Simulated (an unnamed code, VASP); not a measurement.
## MgSe: VASP beside the unnamed code

INCAR

```
SYSTEM = MgSe
PREC = Accurate
ENCUT = 520
EDIFF = 1E-6
ISMEAR = 0
SIGMA = 0.01
LREAL = .False.
LASPH = .True.
NELM = 100
ALGO = Normal
ISIF = 2
LWAVE = .False.
LCHARG = .True.
GGA = PE
LELF = .True.
LVHAR = .True.
NBANDS = 16
```

The input KPOINTS:

```
Automatic mesh
0
Gamma
  6 6 4
  0 0 0
```

The input POSCAR:

```
MgSe
1.0
    4.2228066808      0.0000000000      0.0000000000
   -2.1114033404      3.6570578608      0.0000000000
    0.0000000000      0.0000000000      6.8121621463
Mg Se
2 2
Direct
    0.3333333333      0.6666666667     -0.0019100013
    0.6666666667      0.3333333333      0.4980899987
    0.3333333333      0.6666666667      0.3769100013
    0.6666666667      0.3333333333      0.8769100013
```

Input for the unnamed code:

```yaml
crystal:
  lattice:
    - [4.2228066808, 0.0, 0.0]
    - [-2.1114033404, 3.6570578608, 0.0]
    - [0.0, 0.0, 6.8121621463]
  atoms:
    - { symbol: Mg, position: [0.3333333333, 0.6666666667, -0.0019100013] }
    - { symbol: Mg, position: [0.6666666667, 0.3333333333, 0.4980899987] }
    - { symbol: Se, position: [0.3333333333, 0.6666666667, 0.3769100013] }
    - { symbol: Se, position: [0.6666666667, 0.3333333333, 0.8769100013] }
kpoints:
  mp_grid: { grid: [6, 6, 4] }
hamiltonian:
  xc: pbe
scf:
  occupations: { method: fixed }
  n_extra_bands: 5
output:
  forces: true
  stress: true
  eigenvalues: true
  write_density: true
  write_potential: true
  elf: true
  volumetric_format: npy
```

The cell was built by a generator and needn't be a form met in nature.

Alike in both runs: task single point; functional PBE; k mesh 6 × 6 × 4; no spin polarisation.

```csv
,VASP,unnamed code
version,VASP 6.6.1,unnamed code
potentials or method,"VASP PAW PBE potentials, release 64 (Mg, Se)","plane waves, PAW"
plane-wave cutoff (eV),520,420
occupations,"gaussian, width 0.01 eV",fixed
valence electrons in the cell,16,52
```

VASP gave:

| Property | Result |
| --- | --- |
| gap on the k mesh at the Fermi level (eV) | 2.65 |
| pressure (GPa) | 1.1 |

What did the unnamed code give for the same quantities?

gap on the k mesh at the Fermi level (eV): 2.66; pressure (GPa): 1.1.

The two sets of potentials don't hold the same shells in valence.

PBE gaps usually lie below the measured ones, often by a third to a half.

Run times:

- unnamed code: 1.5 s of wall time on 4 threads (processor not recorded), started by `dft run input.yaml --threads 4 --pin off --max-ram 3686MiB --backend cpu --events-out ev --progress --plain --runs-dir out`.

Each run was timed once on a shared host, so it is rough. A time includes anything else that the run computed. The unnamed code was a development build.
